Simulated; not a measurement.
The elements of this relaxed trial crystal are hidden behind letters.

```
lattice vectors (Å)
   3.9752    0.0000    0.0000
  -1.9876    3.4426    0.0000
   0.0000    0.0000    5.0702
fractional positions
X 0.0000 0.0000 0.0000
Z 0.3333 0.6667 0.3798
Z 0.6667 0.3333 0.6202
```

Method: DFT PBE, scalar-relativistic, plane waves, PAW. Settings of the last relaxation (3-atom cell): 420 eV, 12×12×8 k points, Gaussian smearing of 0.10 eV, no spin polarisation.

```
Space group                                : P-3m1 (No. 164)
Conventional cell                          : a = 3.975 Å, c = 5.070 Å
Volume per atom                            : 23.13 Å³
Density                                    : 6.32 g/cm³
Formation energy                           : +0.16 eV/atom
Gap on the 12×12×8 mesh of the 3-atom cell : 0 eV (a metal)
```

Energies are uncorrected and count from the elements' standard states at the same level.

Question: X is a p-block element of period 5 and Z is a p-block element of period 4. Which elements are they?

Answer: X = Sn, Z = Ge, so the formula is SnGe2. Density times volume gives a mean mass of 6.32 × 23.13/1.6605 = 88.0 u per atom, and this set has 88.0 u. Sn is surrounded by 6 Ge at 3.00 Å; Ge has 3 Ge at 2.60 Å and 3 Sn at 3.00 Å. Other sets within the hints have nearly the same mass, so mass alone doesn't settle it; this one was computed.

Symmetry constrained the relaxation, so the result can be a saddle point. Another cell of the same search, in P-3m1, lies 118 meV/atom lower, so this cell isn't the stable form at this level.

Run times: 3 of the runs behind this (PBE cell relaxation; inputs of 3 to 6 atoms) needed 31 s to 7.5 min of wall time each, on one thread of Intel Xeon at 2.5 GHz (Skylake/Cascade Lake). Launch command: `dft run input.yaml --threads 1 --pin off --max-ram 2560MiB --backend cpu --events-out ev --progress --plain --runs-dir out`. The hosts were shared, and the program was a development build.
